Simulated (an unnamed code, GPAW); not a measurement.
TlF: PBE in single-zeta orbitals, run from Python

These are simulated results from GPAW 26.7.0, not measurements. The cell was built from a prototype and was relaxed with r2SCAN in plane waves (unnamed code). Not every such cell is a known phase. All runs are without spin polarisation.

The symmetry is P6_3/mmc (No. 194, hexagonal); a = 3.775 Å, c = 6.964 Å in the conventional setting, 21.49 Å³ an atom. Around Tl lie 6 F at 2.79 Å; around F lie 6 Tl at 2.79 Å.

The basis is minimal: single zeta, one radial function for each shell that the log's basis lists. It describes the filled bands fairly and the empty ones poorly.

The script, run.py:

```python
import json
from ase import Atoms
from gpaw import GPAW, PW, FermiDirac

atoms = Atoms(['Tl', 'Tl', 'F', 'F'],
              cell=[[3.77536261, 0.0, 0.0], [-1.88768131, 3.26955993, 0.0], [0.0, 0.0, 6.96380233]],
              scaled_positions=[[0.0, 0.0, 0.0], [0.0, 0.0, 0.5], [0.333333333, 0.666666667, 0.25], [0.666666667, 0.333333333, 0.75]],
              pbc=True)
calc = GPAW(mode='lcao', basis='sz(dzp)', h=0.2, xc='PBE', kpts={'size': (6, 6, 2), 'gamma': True},
            occupations=FermiDirac(0.02), maxiter=100, legacy_gpaw=True, txt='gpaw.txt')
atoms.calc = calc
res = {'energy': atoms.get_potential_energy(force_consistent=True)}
res['electrons'] = calc.get_number_of_electrons()
res['k'] = calc.get_ibz_k_points().tolist()
res['levels'] = [calc.get_eigenvalues(kpt=i).tolist() for i in range(len(res['k']))]
points = [[0.0, 0.0, 0.0], [0.5, 0.0, 0.0], [0.333333, 0.333333, 0.0], [0.0, 0.0, 0.5], [0.5, 0.0, 0.5], [0.333333, 0.333333, 0.5]]
bands = calc.fixed_density(kpts=points, symmetry='off', txt='bands.txt')
res['points'] = [bands.get_eigenvalues(kpt=i).tolist() for i in range(len(points))]
json.dump(res, open('results.json', 'w'))
print('free energy (eV):', round(res['energy'], 5))
```

Command: `python run.py`.

The log gpaw.txt, trimmed of paths, versions and times, then the last line on the terminal. An iter line gives the energy in eV and the logarithms of the changes of orbitals (plane waves alone) and density (c: converged):

```
___ ___ ___ _ _ _
 |   |   |_  | | | |

 | | | | | . | | | |

 |__ |  _|___|_____|  26.7.0
 |___|_|

Input parameters:
  basis: sz(dzp)
  h: 0.2
  kpts: {gamma: True,
         size: (6, 6, 2)}
  maxiter: 100
  mode: lcao
  occupations: {fixmagmom: False,
                name: fermi-dirac,
                width: 0.02}
  xc: PBE

System changes: positions, numbers, cell, pbc, initial_charges, initial_magmoms

Initialize ...

species:
  Tl:
    name:    Thallium
    Z:       81.0
    valence: 13
    core:    68
    charge:  0.0  # [|e|]
    compensation charges:
      type: gauss
      rc: 0.38  # [Å]
      lmax: 2
    cutoffs:
      filter: 2.11  # [Å]
      core: 2.55  # [Å]
    projectors
    | kind |    occ | energy [eV] | rcut [Å] |

    |------|--------|-------------|----------|

    |   6s |  2.000 |      -9.493 |    1.212 |

    |   6p |  1.000 |      -2.379 |    1.270 |

    |   5d | 10.000 |     -15.517 |    1.191 |

    |    s |        |      17.718 |    1.212 |

    |    p |        |      24.832 |    1.270 |

    |    d |        |      11.695 |    1.191 |

    LCAO basis set for Tl:
      Name: sz(dzp)
      Number of radial functions: 3
      Number of spherical harmonics: 9
        l=0, rc=7.3438 Bohr: 6s-sz confined orbital
        l=1, rc=11.0312 Bohr: 6p-sz confined orbital
        l=2, rc=4.8750 Bohr: 5d-sz confined orbital
      Number of RI-basis functions 0

  F:
    name:    Fluorine
    Z:       9.0
    valence: 7
    core:    2
    charge:  0.0  # [|e|]
    compensation charges:
      type: gauss
      rc: 0.20  # [Å]
      lmax: 2
    cutoffs:
      filter: 1.14  # [Å]
      core: 0.74  # [Å]
    projectors
    | kind |    occ | energy [eV] | rcut [Å] |

    |------|--------|-------------|----------|

    |   2s |  2.000 |     -29.898 |    0.635 |

    |   2p |  5.000 |     -11.110 |    0.635 |

    |    s |        |      -2.687 |    0.635 |

    |    p |        |      16.102 |    0.635 |

    |    d |        |       0.000 |    0.635 |

    LCAO basis set for F:
      Name: sz(dzp)
      Number of radial functions: 2
      Number of spherical harmonics: 4
        l=0, rc=3.8594 Bohr: 2s-sz confined orbital
        l=1, rc=4.8750 Bohr: 2p-sz confined orbital
      Number of RI-basis functions 0

Reference energy: -1105518.122114  # eV

Spin-paired calculation

Convergence criteria:
 Maximum [total energy] change in last 3 cyles: 0.0005 eV / valence electron
 Maximum integral of absolute [dens]ity change: 0.0001 electrons / valence electron
 Maximum integral of absolute [eigenst]ate change: 4e-08 eV^2 / valence electron
 Maximum number of scf [iter]ations: 100
 (Square brackets indicate name in SCF output, whereas a 'c' in
 the SCF output indicates the quantity has converged.)

Symmetries present (total): 2

  ( 1  0  0)  (-1  0  0)
  ( 0  1  0)  ( 0 -1  0)
  ( 0  0  1)  ( 0  0 -1)

72 k-points: 6 x 6 x 2 Monkhorst-Pack grid + [1/12,1/12,1/4]
40 k-points in the irreducible part of the Brillouin zone
       k-points in crystal coordinates                weights
   0:     0.00000000    0.00000000    0.00000000          1/72
   1:     0.00000000    0.00000000    0.50000000          1/72
   2:     0.00000000    0.16666667    0.00000000          2/72
   3:     0.00000000    0.16666667    0.50000000          2/72
   4:     0.00000000    0.33333333    0.00000000          2/72
   5:     0.00000000    0.33333333    0.50000000          2/72
   6:     0.00000000    0.50000000    0.00000000          1/72
   7:     0.00000000    0.50000000    0.50000000          1/72
   8:     0.16666667   -0.33333333    0.00000000          2/72
   9:     0.16666667   -0.33333333    0.50000000          2/72
          ...
  39:     0.50000000    0.50000000    0.50000000          1/72

Wave functions: LCAO
  Diagonalizer: Serial LAPACK
  Atomic Correction: dense with blas
  Data-type: complex

Occupation numbers: Fermi-Dirac:
  width: 0.0200  # eV

Eigensolver
   LCAO using direct dense diagonalizer

Densities:
  Coarse grid: 16*16*36 grid
  Fine grid: 32*32*72 grid
  Total Charge: 0.000000

Density mixing:
  Method: separate
  Backend: msr1
  Linear mixing parameter: 0.05
  old densities: 10
  Width of damping distribution: 1.1
  Damping of long wavelength oscillations: 20

Hamiltonian:
  XC and Coulomb potentials evaluated on a 32*32*72 grid
  Using the PBE Exchange-Correlation functional
  Interpolation: tri-quintic (5. degree polynomial)
  Poisson solver: FastPoissonSolver using
    Stencil: 8*3+1=25 point O(h^6) finite-difference Laplacian
    FFT axes: [np.int64(0), np.int64(1), np.int64(2)]
    FST axes: []

XC parameters: PBE with 2 nearest neighbor stencil

Total number of cores used: 1

Number of atoms: 4
Number of atomic orbitals: 26
Number of bands in calculation: 26
Number of valence electrons: 40
Bands to converge: occupied
Positions:
   0 Tl     0.000000    0.000000    0.000000    ( 0.0000,  0.0000,  0.0000)
   1 Tl     0.000000    0.000000    3.481901    ( 0.0000,  0.0000,  0.0000)
   2 F     -0.000000    2.179707    1.740951    ( 0.0000,  0.0000,  0.0000)
   3 F      1.887681    1.089853    5.222852    ( 0.0000,  0.0000,  0.0000)

Unit cell:
           periodic     x           y           z      points  spacing
  1. axis:    yes    3.775363    0.000000    0.000000    16     0.2043
  2. axis:    yes   -1.887681    3.269560    0.000000    16     0.2043
  3. axis:    yes    0.000000    0.000000    6.963802    36     0.1934

  Lengths:   3.775363   3.775363   6.963802
  Angles:   90.000000  90.000000 120.000000

Effective grid spacing dv^(1/3) = 0.2105

iter:   1   -13.151564        c
iter:   2   -12.583687        c -1.23
iter:   3   -10.808402        c -1.27
iter:   4   -10.610475        c -1.80
iter:   5   -10.637623        c -2.10
iter:   6   -10.603043        c -2.14
iter:   7   -10.603045        c -3.85
iter:   8   -10.603029c       c -3.81
iter:   9   -10.603029c       c -4.85c

Converged after 9 iterations.

Energy contributions relative to reference atoms: (reference = -1105518.122114)

Kinetic:       +177.773832
Potential:     -162.927504
External:        +0.000000
XC:             -27.096249
Entropy (-ST):   -0.000000
Local:           +1.646892
SIC:             +0.000000
--------------------------
Free energy:    -10.603029
Extrapolated:   -10.603029

Showing only first 2 kpts
 Kpt  Band  Eigenvalues  Occupancy
  0    18      2.25117    2.00000
  0    19      4.11609    2.00000
  0    20      5.72183    0.00000
  0    21     12.35648    0.00000

  1    18      2.48967    2.00000
  1    19      2.48967    2.00000
  1    20      9.00219    0.00000
  1    21      9.00219    0.00000

Fermi level: 5.23219

Gap: 1.606 eV
Transition (v -> c):
  (s=0, k=0, n=19, [0.00, 0.00, 0.00]) -> (s=0, k=0, n=20, [0.00, 0.00, 0.00])
No difference between direct/indirect transitions

free energy (eV): -10.60303
```

The gap in the log is over the mesh alone; results.json adds the listed points. PBE in single-zeta orbitals gives a gap of 1.61 eV. On the same cell, plane-wave PBE (unnamed code, 12×12×4 k points and the special points) gives a gap of 2.11 eV and r2SCAN a gap of 2.50 eV; on shared hosts these took about 5.8 and 15 core-seconds on the 4-atom cell. Spin-orbit coupling, left out in all these runs, can cut or reorder the gap by tenths of an eV, up to about 1 eV with Pb or Bi.

Spin-orbit coupling is left out; in compounds of Pb, Bi, Tl or Hg it can lower a gap by up to about 1 eV, split its edges or invert the bands.
